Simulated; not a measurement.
# BaHgI4: a first pass over candidate cells

The calculation used DFT PBE, scalar-relativistic, plane waves, PAW. Each cell gets a short relaxation within its symmetry: 420 eV, a coarse mesh through Γ, smearing of 0.15 eV, at most 16 steps to 0.08 eV/Å and 0.8 GPa. No spin polarisation. Energies are free energies per atom, good to about 0.1 eV/atom between metallic cells, end volumes are rough, and groups of ends are read at 0.1 Å.

The candidates are structure types from databases with the species swapped and random cells on Wyckoff sites, with guessed sizes.

```csv
#,made from,sites,V start (Å³/atom)
1,random sites (P4mm),Ba 1b; Hg 1a; I 4f,45.1
2,BaSrI4 cell (P4/mmm),Ba 1b; Hg 1c; I 4i,45.8
3,SmCu4Ag cell (F-43m),Ba 4a; Hg 4c; I 16e,37.6
4,random sites (P-6m2),"Ba 1a; Hg 1e; I 2h, 2g",42.0
5,random sites (P1),"Ba 1a; Hg 1a; I 1a, 1a, 1a, 1a",39.2
6,CeCuPt4 cell (P-6m2),"Ba 1a; Hg 1c; I 1e, 3k",41.5
7,random sites (P6/mmm),"Ba 1a; Hg 1b; I 2c, 2e",43.4
8,random sites (P-6m2),"Ba 1b; Hg 1d; I 1a, 2i, 1c",43.9
9,random sites (P4/mmm),Ba 1b; Hg 1c; I 4j,42.4
10,random sites (C2/m),"Ba 2a; Hg 2b; I 4g, 2c, 2d",48.0
11,BaSrI4 cell (R-3m),"Ba 3a; Hg 3b; I 6c, 6c",45.9
12,random sites (P3m1),"Ba 1a; Hg 1c; I 3d, 1b",43.6
13,BaCaI4 cell (Cm),"Ba 2a; Hg 2a; I 4b, 2a, 2a",51.4
14,ZrTiS4 cell (P-3m1),"Ba 1b; Hg 1a; I 2d, 2d",44.3
15,TbCu4Ag cell (F-43m),Ba 4c; Hg 4a; I 16e,37.3
16,random sites (P4/mmm),Ba 1b; Hg 1a; I 4i,39.2
17,random sites (I4/mmm),"Ba 2b; Hg 2a; I 4d, 4c",43.0
18,random sites (C2/m),Ba 2d; Hg 2c; I 8j,43.9
19,random sites (P4mm),"Ba 1a; Hg 1a; I 2c, 1a, 1b",50.4
20,random sites (I4/mmm),Ba 2b; Hg 2a; I 8f,46.8
21,SmCu4Pd cell (R3m),"Ba 3a; Hg 3a; I 9b, 3a",40.2
22,random sites (Cmmm),Ba 2a; Hg 2c; I 8m,42.3
23,ZrTiSe4 cell (P2/m),"Ba 1e; Hg 1a; I 2m, 2n",44.6
24,random sites (Cmmm),Ba 2b; Hg 2d; I 8n,40.2
25,CeMgNi4 cell (F-43m),Ba 4d; Hg 4b; I 16e,39.3
26,RbAlF4 cell (P4/mmm),"Ba 1d; Hg 1a; I 2f, 2g",33.2
27,random sites (P4/mmm),"Ba 1d; Hg 1a; I 2e, 1b, 1c",47.7
28,random sites (C2),"Ba 2a; Hg 2a; I 4c, 2b, 2b",41.0
29,GdAlNi4 cell (Cmmm),"Ba 2b; Hg 2d; I 4i, 4f",41.1
30,HoCu4Au cell (F-43m),Ba 4d; Hg 4a; I 16e,37.1
31,random sites (P6/mmm),Ba 1b; Hg 1a; I 4h,43.4
32,random sites (P-6),"Ba 1a; Hg 1e; I 3j, 1d",40.5
```

Task: Which candidates end lowest after the short relaxation, and how do the others rank?

Result: The lowest end has space group P2/m (No. 10) and 51.8 Å³/atom; only candidate 23 reaches it. The lowest start before relaxing, candidate 13, ends close behind. 5 other ends lie within 0.1 eV/atom of it, so the top isn't resolved yet.

```csv
#,E start (eV/atom),E end (eV/atom),end group,V end (Å³/atom),finished,same end as
23,0.10,0.00,P2/m,51.8,yes,-
14,0.11,0.02,P-3m1,50.0,yes,-
13,0.05,0.04,Cm,48.0,yes,-
10,0.56,0.05,Fmmm,49.7,yes,-
18,2.53,0.10,C2/m,46.6,stopped early,-
19,1.78,0.10,P4mm,50.4,yes,-
5,2.84,0.11,P1,50.3,stopped early,-
9,1.21,0.12,P4/mmm,51.3,yes,-
11,0.15,0.14,R-3m,43.0,yes,-
22,1.29,0.15,Cmmm,42.5,yes,-
2,0.17,0.15,P4/mmm,43.6,yes,-
7,1.92,0.15,P6/mmm,73.3,yes,-
24,1.14,0.17,Cmmm,63.1,yes,-
27,0.21,0.18,P4/mmm,51.9,yes,-
20,0.28,0.20,I4/mmm,44.1,yes,-
16,0.30,0.20,P4/mmm,44.3,yes,-
29,0.60,0.22,Cmmm,46.8,yes,-
21,0.31,0.23,R3m,41.5,yes,-
28,2.52,0.25,C2,48.3,stopped early,-
8,0.61,0.26,P-6m2,43.2,yes,-
12,1.72,0.29,P3m1,53.6,yes,-
17,1.07,0.31,I4/mmm,52.5,yes,-
1,2.59,0.31,P4mm,58.3,yes,-
32,2.39,0.35,P-6,71.2,yes,-
31,0.45,0.37,P6/mmm,40.4,yes,-
26,2.19,0.40,P4/mmm,56.3,yes,-
6,0.66,0.40,P-6m2,45.0,yes,-
4,1.95,0.42,P-6m2,52.2,yes,-
25,0.53,0.50,F-43m,43.2,yes,-
3,0.56,0.50,F-43m,43.1,yes,25
15,0.56,0.50,F-43m,43.1,yes,25
30,0.57,0.50,F-43m,43.1,yes,25
```

Energies count from the lowest end; groups are read at 0.1 Å. Cells stopped early, at the step cap or the time limit, are upper bounds. Ends are matched loosely, so a merged end can be a slightly distorted copy, and ends listed apart can be strained forms of one structure.

Weakly bound directions are ill-defined at this level, which has no dispersion term (P2/m, P-3m1), and this can change margins and order among such cells. Spin–orbit coupling, which can matter for Hg and I, is left out. The runs shown took about 40 CPU minutes on Arm Neoverse V1, a shared host. Some candidate types were left out of the draw beforehand, so a known form may be missing.
